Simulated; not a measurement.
RbCl: from a first guess to the relaxed zincblende type

First guess:

```yaml
crystal:
  lattice:
    - [0.00000, 3.21951, 3.21951]
    - [3.21951, 0.00000, 3.21951]
    - [3.21951, 3.21951, 0.00000]
  atoms:
    - { symbol: Rb, position: [0.00000, 0.00000, 0.00000] }
    - { symbol: Cl, position: [0.25000, 0.25000, 0.25000] }
```

Theory: DFT, PBE, PAW with the program's default frozen-core files, scalar-relativistic.

Cell and atoms relax within the symmetry of the start on a 11×11×11 k mesh with 0.05 eV Fermi–Dirac smearing.

The start is built from a prototype, known or not as a phase of this compound; the cutoff is 420 eV.

Problem. What is the pressure of the first guess?

Solution. 11.13 GPa.

Problem. What does it relax to?

Solution. a = 7.411 Å, b = 7.411 Å, c = 7.411 Å, α = 90.00°, β = 90.00°, γ = 90.00° (conventional cell), 50.87 Å³ per atom:
```
CELL_PARAMETERS angstrom
0.00000 3.70530 3.70530
3.70530 0.00000 3.70530
3.70530 3.70530 0.00000
ATOMIC_POSITIONS crystal
Rb 0.00000 0.00000 0.00000
Cl 0.25000 0.25000 0.25000
```

Problem. How much energy does the relaxation release?

Solution. 413 meV/atom.

Run time: the run behind this (2 atoms in its input) took 23 s (wall time) on one thread (processor not recorded). The program was a development build.
